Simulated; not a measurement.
Start of a relaxation of Si2GeO6:

```cif
data_structure
_symmetry_space_group_name_H-M 'C222'
_symmetry_Int_Tables_number 21
_cell_length_a 4.7874
_cell_length_b 8.2921
_cell_length_c 5.2423
_cell_angle_alpha 90.000
_cell_angle_beta 90.000
_cell_angle_gamma 90.000
_cell_volume 208.11
loop_
_atom_site_label
_atom_site_type_symbol
_atom_site_symmetry_multiplicity
_atom_site_Wyckoff_symbol
_atom_site_fract_x
_atom_site_fract_y
_atom_site_fract_z
_atom_site_occupancy
Si1 Si 4 k 0.75000 0.25000 0.33333 1
Ge1 Ge 2 b 0.50000 0.00000 0.00000 1
O1 O 8 l 0.18709 0.39570 0.83333 1
O2 O 4 h 0.50000 0.29139 0.50000 1
```

These are results of DFT PBE, scalar-relativistic, plane waves, PAW, not measurements. Cutoff 420 eV, Gaussian smearing, Γ-centred meshes. Cell and atoms relax first on a coarse mesh and then on a converged one. In between, the cell is made exact in the group found at 0.06 Å. The steps can't lower the symmetry of their start. No spin polarisation.

A guess keeps its type if space group and coordination stay and the shape of the cell changes little (axis ratios within about 15 %, angles within 6°); the volume may change.

Q: Does it keep its structure type, or change into something else?

A: It keeps its type. The symmetry stays C222 (No. 21). The volume per atom grows by 28.8 %, from 11.6 to 14.9 Å³. The shortest distance goes from 1.52 Å (Ge–O and Si–O) to 1.62 Å (Si–O). Counting neighbours within 15 % of an atom's shortest distance, the start has Ge 4, O 2, Si 4 and the end Ge 4, O 2, Si 4.

The last run used a 6×6×4 mesh (in the run's order of axes) for its 9-atom cell and Gaussian smearing of 0.02 eV. A later test with randomly moved atoms led to a structure 16 meV/atom lower, so this end is a saddle point or a shallow minimum.

Wall-clock times with 9 atoms in the input, where recorded: PBE single point, 7 s; PBE cell relaxation (2 runs), 38 to 90 s each. They ran on one thread of Intel Xeon 6975P-C (Granite Rapids). Launch command: `dft run input.yaml --threads 1 --pin off --max-ram 2560MiB --backend cpu --events-out ev --progress --plain --runs-dir out`. Each time covers all that its run computed. The hosts were shared, so the times are rough. The program was a development build.
